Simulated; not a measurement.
BP: one input, then a changed one

The structure comes from a relaxation in the same program, started in the rocksalt type. Whether it is a known phase or the ground state wasn't checked. The listed cell was then made from it by scaling, straining or moving an atom.

First run: DFT, PBE, PAW with the program's default frozen-core files, scalar-relativistic.

Command: `dft run input.yaml --threads 1 --pin off --max-ram 2048MiB --backend cpu --events-out ev --progress --plain --runs-dir out` The run took about 10 s on 1 thread of a shared machine.

```yaml
crystal:
  lattice:
    - [0.0, 2.1597997177, 2.1597997177]
    - [2.1597997177, 0.0, 2.1597997177]
    - [2.1597997177, 2.1597997177, 0.0]
  atoms:
    - { symbol: B, position: [0.0, 0.0, 0.0] }
    - { symbol: P, position: [0.5066830271, 0.5066830271, 0.5066830271] }
kpoints:
  mp_grid: { grid: [16, 16, 16] }
scf:
  occupations: { method: fermi_dirac, width: 0.05 }
hamiltonian:
  xc: pbe
  pseudopotentials: { kind: paw }
output:
  forces: true
  stress: true
  eigenvalues: true
  efg: { contact_densities: true }
```

Result: converged; pressure 0.21 GPa; largest force 0.019 eV/Å; no gap on the k mesh; 6 SCF iterations.

The input is then changed:

```diff
@@ -10,5 +10,5 @@
   mp_grid: { grid: [16, 16, 16] }
 scf:
-  occupations: { method: fermi_dirac, width: 0.05 }
+  occupations: { method: cold, width: 0.15 }
 hamiltonian:
   xc: pbe
@@ -19,3 +19,7 @@
   eigenvalues: true
   efg: { contact_densities: true }
+  write_density: true
+  write_potential: true
+  elf: true
+  volumetric_format: npy
```

Task: Predict the outcome of the changed run.

Result: It converged; energy at zero smearing +0.2 meV/atom from the first run; pressure 0.20 GPa; largest force 0.016 eV/Å; no gap on the k mesh; 5 SCF iterations.
